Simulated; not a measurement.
# O on Cu(110): change of the work function, part 3 of 4

How does O on the hollow site change the work function of Cu(110) as the layer fills?

Plane-wave DFT, PBE, built-in PAW.

So far, work function, upper face (eV): step 2 (the clean slab) 4.43; step 3 (37 atoms, coverage 0.111 ML, cell 3x3) 4.56.

### 4. The covered slab, k-mesh 6×6×1, coverage 0.25 ML

System of this step: Cu16O (O/Cu(110)). The cell holds 17 atoms: 16 Cu and 1 O. Cell: a = 7.220 Å, b = 5.105 Å, c = 22.395 Å, α = 90.0°, β = 90.0°, γ = 90.0°. Vacuum lies along c.

Another coverage, to see how the dipoles act on each other as their distance changes.

input.yaml

```yaml
crystal:
  lattice:
    - [7.22, 0.0, 0.0]
    - [0.0, 5.1053109602, 0.0]
    - [0.0, 0.0, 22.3950408427]
  atoms:
    - { symbol: Cu, position: [0.25, 0.25, 0.4018746857] }
    - { symbol: Cu, position: [0.0, 0.0, 0.4588662201] }
    - { symbol: Cu, position: [0.25, 0.25, 0.5192531577] }
    - { symbol: Cu, position: [0.0, 0.0, 0.5713336686] }
    - { symbol: Cu, position: [0.25, 0.75, 0.4018746857] }
    - { symbol: Cu, position: [0.0, 0.5, 0.4588662201] }
    - { symbol: Cu, position: [0.25, 0.75, 0.5192531577] }
    - { symbol: Cu, position: [0.0, 0.5, 0.5713336686] }
    - { symbol: Cu, position: [0.75, 0.25, 0.4018746857] }
    - { symbol: Cu, position: [0.5, 0.0, 0.4588662201] }
    - { symbol: Cu, position: [0.75, 0.25, 0.5192531577] }
    - { symbol: Cu, position: [0.5, 0.0, 0.5713336686] }
    - { symbol: Cu, position: [0.75, 0.75, 0.4018746857] }
    - { symbol: Cu, position: [0.5, 0.5, 0.4588662201] }
    - { symbol: Cu, position: [0.75, 0.75, 0.5192531577] }
    - { symbol: Cu, position: [0.5, 0.5, 0.5713336686] }
    - { symbol: O, position: [0.25, 0.25, 0.5981253143] }
kpoints:
  mp_grid: { grid: [6, 6, 1] }
hamiltonian:
  xc: pbe
scf:
  occupations: { method: fermi_dirac, width: 0.1 }
  convergence: { dr2_threshold: 1.0e-08 }
efield:
  axis: 3
  dipole_correction: true
  ramp_position: 0.97
  ramp_width: 0.06
relax:
  f_tol: 0.02
  max_steps: 60
  constraints: [{ sites: [0, 1, 4, 5, 8, 9, 12, 13] }]
output:
  dos: { projected: true, e_range: [-8, 4] }
  write_potential: true
  write_density: true
  volumetric_format: npy
  elf: true
```

The run is started by

```
$ dft run input.yaml --threads 4 --pin off --max-ram 16384MiB --backend cpu --events-out ev --progress --plain --runs-dir out
```

Numbers of over 12 decimals in the logs are rounded to 6 here.

What it wrote:

```text
[...]
Crystal: 17 atoms, lattice volume = 825.489 Å³
Basis set: ecut = 420 eV, 16131 PW (Γ), exchange–correlation on 100×72×300 points (8 copies of the dense FFT grid, shifted against one another)
Bands: 186, of which v1, the nominal top of the filled ones, is band 155 counted from 1 (154 counted from 0)
Symmetry: 4 space group operations
[...]
k-points: 16 of 36
[...]
SCF iter   1: F=—  HF=-106561.424130 eV  |F-HF|=—  |Δ(HF+E_count)|=         —  Δρ=2.74e-3  dr2=1.90e-1  ethr=1.77e-3  p=-0.091 e·Å  D=-2.00e-2 V/Å  ΔV_dip=0.45 eV  dr2_dipole=2.01e-2  V_vac-E_F(+/−)=4.70/4.26 eV  ⟨swp⟩=10.2  Hψ=14502  notcnv=0  defer=109
[...]
SCF iter  12: F=-106561.427609 eV  HF=-106561.427609 eV  |F-HF|=1.82e-7  |Δ(HF+E_count)|=   1.28e-7  Δρ=1.18e-6  dr2=9.84e-9  ethr=3.23e-12  p=-0.081 e·Å  D=-1.77e-2 V/Å  ΔV_dip=0.40 eV  dr2_dipole=4.97e-10  V_vac-E_F(+/−)=4.77/4.38 eV  ⟨swp⟩=16.1  Hψ=24362  notcnv=0
SCF 1 converged in 12 iterations: F = -106561.427609 eV  dr2 = 9.84e-9
[...]
relax step   1: F+E_penalty+E_count = -106561.42760941 eV  Δ(F+E_penalty+E_count) = +0.000e0 eV  max|allowed force component| = 2.706e0 eV/Å  Δτ_max = 0.0000 Å  (12 SCF iters, accepted)
[...]
SCF iter  10: F=-106561.571124 eV  HF=-106561.571124 eV  |F-HF|=1.52e-7  |Δ(HF+E_count)|=   4.29e-7  Δρ=1.02e-6  dr2=7.92e-9  ethr=3.23e-12  p=-0.082 e·Å  D=-1.80e-2 V/Å  ΔV_dip=0.40 eV  dr2_dipole=3.83e-10  V_vac-E_F(+/−)=4.77/4.37 eV  ⟨swp⟩=13.0  Hψ=22465  notcnv=0
SCF 2 converged in 10 iterations: F = -106561.571124 eV  dr2 = 7.92e-9
[...]
relax step   2: F+E_penalty+E_count = -106561.57112424 eV  Δ(F+E_penalty+E_count) = -1.435e-1 eV  max|allowed force component| = 1.957e0 eV/Å  Δτ_max = 0.0434 Å  (10 SCF iters, accepted)
SCF iter   1: F=—  HF=-106562.016508 eV  |F-HF|=—  |Δ(HF+E_count)|=         —  Δρ=9.93e-3  dr2=4.71e-1  ethr=1.94e-3  p=-0.082 e·Å  D=-1.80e-2 V/Å  ΔV_dip=0.40 eV  dr2_dipole=4.54e-3  V_vac-E_F(+/−)=4.73/4.33 eV  ⟨swp⟩=5.3  Hψ=8147  notcnv=0  defer=211
[...]
SCF iter  13: F=-106561.834966 eV  HF=-106561.834966 eV  |F-HF|=6.91e-8  |Δ(HF+E_count)|=   2.63e-7  Δρ=1.08e-6  dr2=9.42e-9  ethr=3.23e-12  p=-0.072 e·Å  D=-1.57e-2 V/Å  ΔV_dip=0.35 eV  dr2_dipole=2.13e-10  V_vac-E_F(+/−)=4.67/4.32 eV  ⟨swp⟩=15.0  Hψ=22395  notcnv=0
SCF 3 converged in 13 iterations: F = -106561.834966 eV  dr2 = 9.42e-9
relax step   3: F+E_penalty+E_count = -106561.83496625 eV  Δ(F+E_penalty+E_count) = -2.638e-1 eV  max|allowed force component| = 4.986e-1 eV/Å  Δτ_max = 0.1948 Å  (13 SCF iters, accepted)
[...]
relax step   4: F+E_penalty+E_count = -106561.85495381 eV  Δ(F+E_penalty+E_count) = -1.999e-2 eV  max|allowed force component| = 1.282e-1 eV/Å  Δτ_max = 0.0855 Å  (12 SCF iters, accepted)
[...]
relax step   5: F+E_penalty+E_count = -106561.85982664 eV  Δ(F+E_penalty+E_count) = -4.873e-3 eV  max|allowed force component| = 2.848e-2 eV/Å  Δτ_max = 0.0253 Å  (10 SCF iters, accepted)
SCF iter   1: F=—  HF=-106561.860391 eV  |F-HF|=—  |Δ(HF+E_count)|=         —  Δρ=2.02e-4  dr2=2.14e-4  ethr=6.83e-7  p=-0.082 e·Å  D=-1.80e-2 V/Å  ΔV_dip=0.40 eV  dr2_dipole=9.11e-6  V_vac-E_F(+/−)=4.74/4.34 eV  ⟨swp⟩=2.6  Hψ=6136  notcnv=0  defer=110
[...]
SCF iter   8: F=-106561.859910 eV  HF=-106561.859910 eV  |F-HF|=1.89e-8  |Δ(HF+E_count)|=   4.74e-8  Δρ=9.74e-7  dr2=6.90e-9  ethr=3.23e-12  p=-0.082 e·Å  D=-1.81e-2 V/Å  ΔV_dip=0.40 eV  dr2_dipole=3.57e-10  V_vac-E_F(+/−)=4.74/4.34 eV  ⟨swp⟩=11.0  Hψ=19352  notcnv=0
SCF 6 converged in 8 iterations: F = -106561.859910 eV  dr2 = 6.90e-9
relax step   6: F+E_penalty+E_count = -106561.85991001 eV  Δ(F+E_penalty+E_count) = -8.337e-5 eV  max|allowed force component| = 5.232e-3 eV/Å  Δτ_max = 0.0047 Å  (8 SCF iters, accepted)
[...]
SCF converged after 8 iterations
Free energy (F): -106561.859910 eV
[...]
Internal energy: -106561.684036 eV  (E = F + TS)
E sigma→0 (E₀):  -106561.771973 eV
Entropy (-TS):   -0.175874 eV (-10.346 meV/atom)
Fermi energy:    0.479914 eV
Dipole field:    D = -0.018046 V/Å  (p = -0.082325 e·Å, saw-weighted, corrected)
Work function:   Φ+ = 4.7411 eV   Φ− = 4.3370 eV
[...]
--- Forces (eV/Å), atoms counted from 1 ---
  atom   1  Cu     0.00000000     0.00000000     0.11485652
  atom   2  Cu    -0.50182197    -0.11834130    -0.30946125
  atom   3  Cu     0.00000000     0.00000000     0.00517968
  atom   4  Cu     0.00315515     0.00220233    -0.00146947
  atom   5  Cu     0.00000000     0.00000000     0.14339916
  atom   6  Cu    -0.50182197     0.11834130    -0.30946125
  atom   7  Cu     0.00000000     0.00000000     0.00101025
  atom   8  Cu     0.00315515    -0.00220233    -0.00146947
  atom   9  Cu     0.00000000     0.00000000     0.53041020
  atom  10  Cu     0.50182197    -0.11834130    -0.30946125
  atom  11  Cu     0.00000000     0.00000000     0.00247078
  atom  12  Cu    -0.00315515     0.00220233    -0.00146947
  atom  13  Cu     0.00000000     0.00000000     0.45135859
  atom  14  Cu     0.50182197     0.11834130    -0.30946125
  atom  15  Cu     0.00000000     0.00000000     0.00022021
  atom  16  Cu    -0.00315515    -0.00220233    -0.00146947
  atom  17  O      0.00000000     0.00000000    -0.00523215
  max |Σ_I F_I| component: 4.96e-5 eV/Å
--- Band table (eV; the first three rows and the last of 16) ---
  k-point 0: bands = [... 151 lower, -0.6162, -0.3164, 0.2066, 0.3530, 0.6739, 0.8589, 1.4350, 1.5120, ... 27 higher]
  k-point 1: bands = [... 151 lower, -0.6313, -0.4559, 0.0652, 0.2199, 0.3378, 1.0507, 1.0642, 1.2764, ... 27 higher]
  k-point 2: bands = [... 151 lower, -0.5767, -0.4622, -0.1935, 0.2980, 0.3501, 0.7244, 0.9557, 1.5798, ... 27 higher]
  k-point 15: bands = [... 151 lower, -0.7109, -0.4474, 0.0438, 0.0970, 0.6374, 1.9552, 1.9853, 2.0764, ... 27 higher]
--- Relaxed structure (6 steps of the walk, 6 accepted, 0 SCFs on fresh bases) ---
  F+E_penalty+E_count = -106561.85991001 eV   max|allowed force component| = 5.232e-3 eV/Å
  atoms:
    - { symbol: Cu, position: [0.25, 0.25, 0.4018746857] }
    - { symbol: Cu, position: [0.0, 0.0, 0.458866] }
    - { symbol: Cu, position: [0.25, 0.25, 0.509025] }
    - { symbol: Cu, position: [0.023638, 0.000147178, 0.573661] }
    - { symbol: Cu, position: [0.25, 0.75, 0.4018746857] }
    - { symbol: Cu, position: [0.0, 0.5, 0.458866] }
    - { symbol: Cu, position: [0.25, 0.75, 0.512187] }
    - { symbol: Cu, position: [0.023638, 0.499853, 0.573661] }
    - { symbol: Cu, position: [0.750000, 0.25, 0.4018746857] }
    - { symbol: Cu, position: [0.5, 0.0, 0.458866] }
    - { symbol: Cu, position: [0.750000, 0.25, 0.523211] }
    - { symbol: Cu, position: [0.476362, 0.000147178, 0.573661] }
    - { symbol: Cu, position: [0.750000, 0.75, 0.4018746857] }
    - { symbol: Cu, position: [0.5, 0.5, 0.458866] }
    - { symbol: Cu, position: [0.750000, 0.75, 0.530075] }
    - { symbol: Cu, position: [0.476362, 0.499853, 0.573661] }
    - { symbol: O, position: [0.25, 0.25, 0.599071] }
```

The job ended after 9.5 min (4 threads of Arm Neoverse V1, shared host; peak memory 4.3 GiB; 38 min of CPU time).

Step by step:

```
step  energy less that of the first step (eV)  largest force component (eV/Å)
   1                                   0.0000                          2.7058
   2                                  -0.1435                          1.9566
   3                                  -0.4074                          0.4986
   4                                  -0.4273                          0.1282
   5                                  -0.4322                          0.0285
   6                                  -0.4323                          0.0052
```

Forces are held to the 4 operations that the run works with; a distortion that breaks them can't arise in this run.

The atoms that moved most (Å):

| atom | dx | dy | dz | length |
| --- | --- | --- | --- | --- |
| Cu15 | 0.000 | 0.000 | 0.242 | 0.242 |
| Cu3 | 0.000 | 0.000 | -0.229 | 0.229 |
| Cu12 | -0.171 | 0.001 | 0.052 | 0.178 |
| Cu16 | -0.171 | -0.001 | 0.052 | 0.178 |
| Cu8 | 0.171 | -0.001 | 0.052 | 0.178 |
| Cu4 | 0.171 | 0.001 | 0.052 | 0.178 |
| Cu7 | 0.000 | 0.000 | -0.158 | 0.158 |
| Cu11 | 0.000 | 0.000 | 0.089 | 0.089 |

Final coordinates:

```cif
data_structure
_symmetry_space_group_name_H-M 'P 1'
_symmetry_Int_Tables_number 1
_cell_length_a 7.2200
_cell_length_b 5.1053
_cell_length_c 22.3950
_cell_angle_alpha 90.000
_cell_angle_beta 90.000
_cell_angle_gamma 90.000
_cell_volume 825.49
loop_
_atom_site_label
_atom_site_type_symbol
_atom_site_fract_x
_atom_site_fract_y
_atom_site_fract_z
_atom_site_occupancy
Cu1 Cu 0.25000 0.25000 0.40187 1
Cu2 Cu 0.00000 0.00000 0.45887 1
Cu3 Cu 0.25000 0.25000 0.50903 1
Cu4 Cu 0.02364 0.00015 0.57366 1
Cu5 Cu 0.25000 0.75000 0.40187 1
Cu6 Cu 0.00000 0.50000 0.45887 1
Cu7 Cu 0.25000 0.75000 0.51219 1
Cu8 Cu 0.02364 0.49985 0.57366 1
Cu9 Cu 0.75000 0.25000 0.40187 1
Cu10 Cu 0.50000 0.00000 0.45887 1
Cu11 Cu 0.75000 0.25000 0.52321 1
Cu12 Cu 0.47636 0.00015 0.57366 1
Cu13 Cu 0.75000 0.75000 0.40187 1
Cu14 Cu 0.50000 0.50000 0.45887 1
Cu15 Cu 0.75000 0.75000 0.53007 1
Cu16 Cu 0.47636 0.49985 0.57366 1
O17 O 0.25000 0.25000 0.59907 1
```

Numbers from this step:

```
energy at zero smearing        : -106561.7720 eV
work function, upper face      : 4.741 eV
work function, lower face      : 4.337 eV
dipole along the normal        : -0.08233 e·Å
step between the vacuum levels : 0.4041 eV
```

The density of states has structure finer than the step of the table below, so its rows give means over 0.5 eV, whole bins alone (the curve runs from -8 to 1.98 eV). Peaks (eV: height): -3.31: 60.4, -2.86: 98.0, -2.50: 109, -2.38: 87.1, -2.26: 81.9, -1.71: 133, -1.50: 89.9.

The density of states by energy, zero at the Fermi level; means over each step:

```csv
energy (eV),density of states (states/eV a cell)
-7.5,1.60
-7.0,1.83
-6.5,2.32
-6.0,4.07
-5.5,5.71
-5.0,8.67
-4.5,13.9
-4.0,25.2
-3.5,33.6
-3.0,54.1
-2.5,60.2
-2.0,65.0
-1.5,71.8
-1.0,10.3
-0.5,5.93
0.0,5.43
0.5,6.15
1.0,5.35
1.5,5.89
```

Projected DOS per atom over height of the atomic layer and energy from the Fermi level. Layers: Cu4 Cu4 Cu3 Cu Cu4 O from below.

Ten even steps from '_' (0.04 states/eV) to '@' (5.99 states/eV), each cell a mean:
```
____________
____________
____________
____________
____________
__________..
________....
**======++..
@@++++**@@__
##++==****__
++**++##**__
--++==++--__
..==--::..__
..::--......
__..::____..
____..____::
__________::
__________..
____________
____________
____________
____________
```
Columns: height of the atomic layer (Å) from 9 to 13.4 (not evenly spaced); rows upwards: energy from the Fermi level (eV) from -7.96 to 1.95.

Valence density in the ca plane at fractional y = 0.250, with atoms of Cu and O within 0.2 Å of it. It is the smooth field of the valence electrons, not physical close to the nuclei.

Ten steps, logarithmic in the rise over the least value, from '0' (0 e/Å³) to '9' (48 e/Å³), each cell a mean:
```
00000000000000000000000000000000000000000000
00000000000000000000000000000000000000000000
00000000012321001232100000000000000000000000
00000000036752001577310000000000000000000000
00000000148972002798410000000000000000000000
00000000036752001576310000000000000000000000
00000000012321001232100000000000000000000000
00000000000000000000000000000000000000000000
00000000000000000000000000000000000000000000
00000000000000000000000000000000000000000000
00000000000000000000000000000000000000000000
00000000001110001111011110000000000000000000
00000000024531113552113321000000000000000000
00000000148962125985124542000000000000000000
00000000148962125985124542000000000000000000
00000000024531113542113321000000000000000000
00000000001110001111011110000000000000000000
00000000000000000000000000000000000000000000
00000000000000000000000000000000000000000000
```
Columns run along c (16.0 Å, from fractional 0.23 to 0.94 of the cell), rows up along a (7.2 Å). Atoms in or near the plane, at fractional coordinates: Cu at (0.40, 0.25), Cu at (0.51, 0.25), Cu at (0.40, 0.75), Cu at (0.52, 0.75), O at (0.60, 0.25).

ELF in the ca plane at fractional y = 0.250, with atoms of Cu and O within 0.2 Å of it. It is the smooth field of the valence electrons, not physical close to the nuclei.

Values, 10 rows by 16 columns, each cell a mean:
```
0.00 0.02 0.08 0.16 0.24 0.25 0.21 0.24 0.22 0.09 0.01 0.00 0.00 0.00 0.00 0.00
0.00 0.03 0.10 0.19 0.25 0.22 0.25 0.21 0.21 0.07 0.01 0.00 0.00 0.00 0.00 0.00
0.00 0.03 0.11 0.33 0.46 0.18 0.50 0.29 0.18 0.05 0.01 0.00 0.00 0.00 0.00 0.00
0.00 0.02 0.10 0.16 0.21 0.24 0.19 0.21 0.22 0.08 0.01 0.00 0.00 0.00 0.00 0.00
0.00 0.01 0.07 0.17 0.26 0.23 0.22 0.23 0.20 0.08 0.01 0.00 0.00 0.00 0.00 0.00
0.00 0.01 0.07 0.16 0.24 0.25 0.21 0.18 0.19 0.10 0.01 0.00 0.00 0.00 0.00 0.00
0.00 0.02 0.08 0.18 0.25 0.23 0.27 0.26 0.69 0.45 0.04 0.00 0.00 0.00 0.00 0.00
0.00 0.02 0.08 0.32 0.46 0.21 0.59 0.36 0.66 0.63 0.07 0.00 0.00 0.00 0.00 0.00
0.00 0.02 0.08 0.15 0.21 0.25 0.20 0.22 0.56 0.33 0.03 0.00 0.00 0.00 0.00 0.00
0.00 0.01 0.06 0.17 0.26 0.24 0.22 0.19 0.16 0.08 0.01 0.00 0.00 0.00 0.00 0.00
```
Columns run along c (16.0 Å, from fractional 0.23 to 0.94 of the cell), rows up along a (7.2 Å). Atoms in or near the plane, at fractional coordinates: Cu at (0.40, 0.25), Cu at (0.51, 0.25), Cu at (0.40, 0.75), Cu at (0.52, 0.75), O at (0.60, 0.25).

Electrostatic potential energy in the ca plane at fractional y = 0.250, with atoms of Cu and O within 0.2 Å of it. With pseudopotentials it is smooth inside the atoms' cores, unlike the true potential.

Values in eV, 10 rows by 16 columns, each cell a mean:
```
  5   5   5   3   2   1   2   1   2   4   5   5   5   5   5   5
  5   5   4 -15 -21   1 -23 -12   4   5   5   5   5   5   5   5
  5   5   3 -29 -38  -1 -41 -25   4   5   5   5   5   5   5   5
  5   5   4  -7 -11   1 -13  -5   4   5   5   5   5   5   5   5
  5   5   5   4   2   1   3   1   2   4   5   5   5   5   5   5
  5   5   5   3   2   1   1   1   1   5   5   5   5   5   5   5
  5   5   3 -15 -21  -4 -29  -4 -15   4   5   5   5   5   5   5
  5   5   3 -29 -38 -12 -47 -14 -41   0   5   5   5   5   5   5
  5   5   4  -7 -11  -1 -17  -1  -5   5   5   5   5   5   5   5
  5   5   5   4   2   0   2   1   1   5   5   5   5   5   5   5
```
Columns run along c (16.0 Å, from fractional 0.23 to 0.94 of the cell; values clipped at the 3rd and 97th percentile), rows up along a (7.2 Å). Atoms in or near the plane, at fractional coordinates: Cu at (0.40, 0.25), Cu at (0.51, 0.25), Cu at (0.40, 0.75), Cu at (0.52, 0.75), O at (0.60, 0.25).

The relaxation took 6 steps and lowered the energy by 0.43 eV; the largest force on the free atoms ends at 0.0052 eV/Å.

By hand: a sheet of dipoles makes a step −p/(ε₀A) in the electron's potential. With e/ε₀ = 180.95 V·Å, p = -0.08233 e·Å and A = 36.86 Å², that is −180.95 × (-0.08233) / 36.86 = +0.404 eV, and the two vacuum levels of the run differ by +0.404 eV.

The covered face has 4.74 eV, +0.31 eV against the clean one; the bare back face has moved by -0.09 eV, a measure of how thin the slab is.

### 5. The covered slab, k-mesh 6×6×1, coverage 0.5 ML

System of this step: Cu8O (O/Cu(110)). The cell holds 18 atoms: 16 Cu and 2 O. Cell: a = 7.220 Å, b = 5.105 Å, c = 22.395 Å, α = 90.0°, β = 90.0°, γ = 90.0°. Vacuum lies along c.

Another coverage, to see how the dipoles act on each other as their distance changes.

Edit input.yaml of step 4 so:

```diff
@@ -23,2 +23,3 @@
     - { symbol: O, position: [0.25, 0.25, 0.5981253143] }
+    - { symbol: O, position: [0.75, 0.25, 0.5981253143] }
 kpoints:
```

What it wrote:

```text
[...]
Crystal: 18 atoms, lattice volume = 825.489 Å³
Basis set: ecut = 420 eV, 16131 PW (Γ), exchange–correlation on 100×72×300 points (8 copies of the dense FFT grid, shifted against one another)
Bands: 190, of which v1, the nominal top of the filled ones, is band 158 counted from 1 (157 counted from 0)
Symmetry: 8 space group operations
[...]
- { symbol: Cu, position: [0, 0.499072, 0.574170] }
[...]
- { symbol: Cu, position: [0.750000, 0.75, 0.4018746857] }
    - { symbol: Cu, position: [0.5, 0.5, 0.458866] }
    - { symbol: Cu, position: [0.750000, 0.75, 0.518343] }
    - { symbol: Cu, position: [0.5, 0.499072, 0.574170] }
    - { symbol: O, position: [0.25, 0.25, 0.597644] }
    - { symbol: O, position: [0.750000, 0.25, 0.597644] }
[key lines of the parts left out:]
SCF converged after 10 iterations
Free energy (F): -107127.830033 eV
Fermi energy:    0.413977 eV
Dipole field:    D = -0.046954 V/Å  (p = -0.214200 e·Å, saw-weighted, corrected)
Work function:   Φ+ = 5.2559 eV   Φ− = 4.2044 eV
```

Run time: 8.8 min. Hardware: 4 threads; peak memory 4.4 GiB.

Step by step:

```
step  energy less that of the first step (eV)  largest force component (eV/Å)
   1                                   0.0000                          2.4827
   2                                  -0.1791                          1.7345
   3                                  -0.3851                          0.2595
   4                                  -0.3919                          0.0355
   5                                  -0.3929                          0.0011
```

Forces are held to the 8 operations that the run works with; a distortion that breaks them can't arise in this run.

The atoms that moved most (Å):

| atom | dx | dy | dz | length |
| --- | --- | --- | --- | --- |
| Cu3 | 0.000 | 0.000 | -0.157 | 0.157 |
| Cu11 | 0.000 | 0.000 | -0.157 | 0.157 |
| Cu8 | 0.000 | -0.005 | 0.064 | 0.064 |
| Cu4 | 0.000 | 0.005 | 0.064 | 0.064 |
| Cu12 | 0.000 | 0.005 | 0.064 | 0.064 |
| Cu16 | 0.000 | -0.005 | 0.064 | 0.064 |
| Cu15 | 0.000 | 0.000 | -0.020 | 0.020 |
| Cu7 | 0.000 | 0.000 | -0.020 | 0.020 |

The relaxed structure:

```xyz
18
Lattice="7.2200 0.0000 0.0000 0.0000 5.1053 0.0000 0.0000 0.0000 22.3950" Properties=species:S:1:pos:R:3
Cu    1.8050    1.2763    9.0000
Cu    0.0000    0.0000   10.2763
Cu    1.8050    1.2763   11.4720
Cu    0.0000    0.0047   12.8586
Cu    1.8050    3.8290    9.0000
Cu    0.0000    2.5527   10.2763
Cu    1.8050    3.8290   11.6083
Cu    0.0000    2.5479   12.8586
Cu    5.4150    1.2763    9.0000
Cu    3.6100    0.0000   10.2763
Cu    5.4150    1.2763   11.4720
Cu    3.6100    0.0047   12.8586
Cu    5.4150    3.8290    9.0000
Cu    3.6100    2.5527   10.2763
Cu    5.4150    3.8290   11.6083
Cu    3.6100    2.5479   12.8586
O     1.8050    1.2763   13.3843
O     5.4150    1.2763   13.3843
```

The relaxation took 5 steps and lowered the energy by 0.39 eV; the largest force on the free atoms ends at 0.0011 eV/Å.

The covered face has 5.26 eV, +0.82 eV against the clean one; the bare back face has moved by -0.22 eV, a measure of how thin the slab is.

(Continued in part 4 of 4.)

[Logs are printed without paths, hosts, clocks, repeated set-up lines and the standing remarks that a program may print on its own settings, such as how far it seeks lower states.]

[Hosts, paths, dates, database ids (printed as entryN), source tags and the programs' standing remarks are cut or masked in the printed files.]

[Maps of the electrostatic potential energy from the program leave out the sawtooth potential of an applied field or a dipole correction, so their vacuum need not be flat; planar profiles and work functions include it.]

[The density of states shown here was stored with 400 of the rows of the run's finer table, so its peaks can read low, often by over a quarter, or be missed, and its means over a window can be off by a tenth or more.]
